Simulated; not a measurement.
**LaIn3 (AuCu3 type): equation of state**

The task here is to estimate one member of a computed series from the others.

Program: an electronic-structure code. Level of theory: DFT PBE, scalar-relativistic, plane waves, PAW. These are calculated values, not measurements.

2 further runs of the same task are left out: 1 that didn't finish, 1 set aside as unsound or not needed. Runs told in other sessions of the task aren't counted.

### The structure to begin with

Symmetry: Pm-3m, No. 221, cubic system. Conventional cell: a = 4.796 Å, b = 4.796 Å, c = 4.796 Å, α = 90.00°, β = 90.00°, γ = 90.00°. La (site symmetry m-3m) is surrounded by 12 In at 3.39 Å. In (site symmetry 4/mmm) is surrounded by 4 La at 3.39 Å and 8 In at 3.39 Å.

Structure file:

```xyz
4
Lattice="4.7961 0.0000 0.0000 0.0000 4.7961 0.0000 0.0000 0.0000 4.7961" Properties=species:S:1:pos:R:3 pbc="T T T"
La    0.0000    0.0000    0.0000
In    0.0000    2.3981    2.3981
In    2.3981    2.3981    0.0000
In    2.3981    0.0000    2.3981
```

This cell comes from an earlier session at PBE: 27.581 Å³/atom at 0.00 GPa, on a 8×8×8 mesh.

Volume factors to run: 0.980, 1.020, 0.960, 1.040, 1.070, 1.100, 0.945.

The first run:

input.yaml

```yaml
crystal:
  lattice:
    - [4.7639447108, 0.0, 0.0]
    - [0.0, 4.7639447108, 0.0]
    - [0.0, 0.0, 4.7639447108]
  atoms:
    - { symbol: La, position: [0.0, 0.0, 0.0] }
    - { symbol: In, position: [0.0, 0.5, 0.5] }
    - { symbol: In, position: [0.5, 0.5, 0.0] }
    - { symbol: In, position: [0.5, 0.0, 0.5] }
basis:
  ecutwfc: 420
  ecutrho_ratio: 4
kpoints:
  mp_grid: { grid: [8, 8, 8] }
hamiltonian:
  xc: pbe
scf:
  occupations: { method: gaussian, width: 0.05 }
output:
  forces: true
  stress: true
  eigenvalues: true
```

Run with:

```
$ dft run input.yaml --threads 2 --pin off --max-ram 2662MiB --backend cpu --events-out ev --progress --plain --runs-dir out
```

Among the steps run: At 0.980 of the relaxed volume; At 1.020 of the relaxed volume; Scaling the volume by 0.960; At 1.040 of the relaxed volume; Scaling the volume by 1.070; Volume × 1.100; At 0.945 of the relaxed volume.

One table of the session follows, with a row left open; its other results are not shown here.

It belongs to the step «The fit». 

```
volume (Å³/atom)  energy (meV/atom)  pressure (GPa)
          26.064              14.83            3.27
          26.478               7.63            2.28
          27.030               1.85            1.07
          27.581               0.00            0.00
          28.133               1.69           -0.96
          28.685                  ?               ?
          29.512              18.91           -2.92
          30.339              36.56           -3.85
```

**Question.** Estimate the row for volume (Å³/atom) = 28.685.

Worked estimate for «energy (meV/atom)». A straight line through the neighbours (28.133, 1.69) and (29.512, 18.91) gives 1.69 + (18.91 − 1.69) × (28.685 − 28.133) / (29.512 − 28.133) = 8.58; a parabola fitted to 4 rows on both sides gives 6.69.

As computed: energy (meV/atom): 6.52; pressure (GPa): -1.82. In «energy (meV/atom)» the line misses by +2.06 and the parabola by +0.17.

Cost: 8 of the runs behind this (PBE single point; inputs of 4 atoms) took 3.4 to 27 s of wall time each (median 4.1 s), on 2 threads of Arm Neoverse V1. The hosts were shared with other jobs. The program was a development build.
